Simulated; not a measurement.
B₂AsN as one 4-atom ordering (P-4m2) on the zincblende lattice: a relaxation of cell and atoms (PBE). The start is a rough guess from atomic radii.

```yaml
crystal:
  lattice:
    - [2.8392852105, 0.0, 0.0]
    - [0.0, 2.8392852105, 0.0]
    - [0.0, 0.0, 4.0153556522]
  atoms:
    - { symbol: "N", position: [0.0, 0.0, 0.0] }
    - { symbol: B, position: [0.0, 0.5, 0.75] }
    - { symbol: As, position: [0.5, 0.5, 0.5] }
    - { symbol: B, position: [0.5, 0.0, 0.25] }
kpoints:
  mp_grid: { grid: [8, 8, 6] }
hamiltonian:
  xc: pbe
scf:
  occupations: { method: fermi_dirac, width: 0.02 }
relax:
  f_tol: 0.005
  cell: {}
```

The trajectory has 10 recorded frames, each with fractional positions and then forces in eV/Å along x, y and z. The last, and any step after a large change of cell, is solved on a basis re-selected at its cell; pressure is positive in compression.

Step 1: energy 0.0 meV/atom from step 1, largest force component 10.106 eV/Å, pressure +77.63 GPa; a = 2.839 Å, b = 2.839 Å, c = 4.015 Å, α = 90.00°, β = 90.00°, γ = 90.00°
```
N  0.0000 0.0000 0.0000     0.000   0.000   0.000
B  0.0000 0.5000 0.7500     0.000   0.000  10.106
As 0.5000 0.5000 0.5000     0.000   0.000   0.000
B  0.5000 0.0000 0.2500     0.000   0.000 -10.106
```

Step 2: energy -618.5 meV/atom from step 1, largest force component 3.609 eV/Å, pressure +29.96 GPa; a = 2.979 Å, b = 2.979 Å, c = 3.965 Å, α = 90.00°, β = 90.00°, γ = 90.00°
```
N  0.0000 0.0000 0.0000     0.000   0.000   0.000
B  0.0000 0.5000 0.7804     0.000   0.000   3.609
As 0.5000 0.5000 0.5000     0.000   0.000   0.000
B  0.5000 0.0000 0.2196     0.000   0.000  -3.609
```

Step 3: energy -776.6 meV/atom from step 1, largest force component 1.095 eV/Å, pressure +8.07 GPa; a = 2.997 Å, b = 2.997 Å, c = 4.161 Å, α = 90.00°, β = 90.00°, γ = 90.00°
```
N  0.0000 0.0000 0.0000     0.000   0.000   0.000
B  0.0000 0.5000 0.7955     0.000   0.000   1.095
As 0.5000 0.5000 0.5000     0.000   0.000   0.000
B  0.5000 0.0000 0.2045     0.000   0.000  -1.095
```

Question: How does the relaxation go on, and where does it end?

Answer:
Step 4: energy -797.6 meV/atom from step 1, largest force component 0.103 eV/Å, pressure +0.64 GPa; a = 2.988 Å, b = 2.988 Å, c = 4.284 Å, α = 90.00°, β = 90.00°, γ = 90.00°
```
N  0.0000 0.0000 0.0000     0.000   0.000   0.000
B  0.0000 0.5000 0.8027     0.000   0.000   0.103
As 0.5000 0.5000 0.5000     0.000   0.000   0.000
B  0.5000 0.0000 0.1973     0.000   0.000  -0.103
```

Step 5: energy -797.7 meV/atom from step 1, largest force component 0.002 eV/Å, pressure +0.09 GPa; a = 2.990 Å, b = 2.990 Å, c = 4.289 Å, α = 90.00°, β = 90.00°, γ = 90.00°
```
N  0.0000 0.0000 0.0000     0.000   0.000   0.000
B  0.0000 0.5000 0.8034     0.000   0.000   0.002
As 0.5000 0.5000 0.5000     0.000   0.000   0.000
B  0.5000 0.0000 0.1966     0.000   0.000  -0.002
```

Step 6: energy -797.7 meV/atom from step 1, largest force component 0.000 eV/Å, pressure 0.00 GPa; a = 2.990 Å, b = 2.990 Å, c = 4.289 Å, α = 90.00°, β = 90.00°, γ = 90.00°
```
N  0.0000 0.0000 0.0000     0.000   0.000   0.000
B  0.0000 0.5000 0.8034     0.000   0.000   0.000
As 0.5000 0.5000 0.5000     0.000   0.000   0.000
B  0.5000 0.0000 0.1966     0.000   0.000   0.000
```

Step 7: energy -807.1 meV/atom from step 1, largest force component 0.002 eV/Å, pressure +1.20 GPa; a = 2.990 Å, b = 2.990 Å, c = 4.289 Å, α = 90.00°, β = 90.00°, γ = 90.00°
```
N  0.0000 0.0000 0.0000     0.000   0.000   0.000
B  0.0000 0.5000 0.8034     0.000   0.000   0.002
As 0.5000 0.5000 0.5000     0.000   0.000   0.000
B  0.5000 0.0000 0.1966     0.000   0.000  -0.002
```

Step 8: energy -807.1 meV/atom from step 1, largest force component 0.001 eV/Å, pressure +0.07 GPa; a = 2.995 Å, b = 2.995 Å, c = 4.298 Å, α = 90.00°, β = 90.00°, γ = 90.00°
```
N  0.0000 0.0000 0.0000     0.000   0.000   0.000
B  0.0000 0.5000 0.8032     0.000   0.000   0.001
As 0.5000 0.5000 0.5000     0.000   0.000   0.000
B  0.5000 0.0000 0.1968     0.000   0.000  -0.001
```

Step 9: energy -807.1 meV/atom from step 1, largest force component 0.000 eV/Å, pressure 0.00 GPa; a = 2.996 Å, b = 2.996 Å, c = 4.299 Å, α = 90.00°, β = 90.00°, γ = 90.00°
```
N  0.0000 0.0000 0.0000     0.000   0.000   0.000
B  0.0000 0.5000 0.8032     0.000   0.000   0.000
As 0.5000 0.5000 0.5000     0.000   0.000   0.000
B  0.5000 0.0000 0.1968     0.000   0.000   0.000
```

Step 10: energy -807.3 meV/atom from step 1, largest force component 0.000 eV/Å, pressure 0.00 GPa; a = 2.996 Å, b = 2.996 Å, c = 4.299 Å, α = 90.00°, β = 90.00°, γ = 90.00°
```
N  0.0000 0.0000 0.0000     0.000   0.000   0.000
B  0.0000 0.5000 0.8032     0.000   0.000   0.000
As 0.5000 0.5000 0.5000     0.000   0.000   0.000
B  0.5000 0.0000 0.1968     0.000   0.000   0.000
```

In 8 steps the volume changed by +19.2 %; between the first SCF and the last, each on a basis chosen for its cell, the energy fell by 807 meV an atom. Final cell: the symmetry is P-4m2 (No. 115, tetragonal); a = 2.996 Å, c = 4.299 Å in the conventional setting, 9.64 Å³ an atom. N is surrounded by 4 B at 1.72 Å; B is surrounded by 2 N at 1.72 Å and 2 As at 1.99 Å; As is surrounded by 4 B at 1.99 Å.

Command: `dft run input.yaml --threads 2 --pin off --max-ram 2211MiB --backend cpu --events-out ev --progress --plain --runs-dir out`.

No spin polarisation and no zero-point or thermal motion; the cell was built from a prototype and may be hypothetical.

Wall times with 4 atoms in the input: PBE band structure, 2.8 s; PBE relaxation, 14 s. They ran on 2 threads (processor not recorded). Each time covers all that its run computed. The program was a development build.
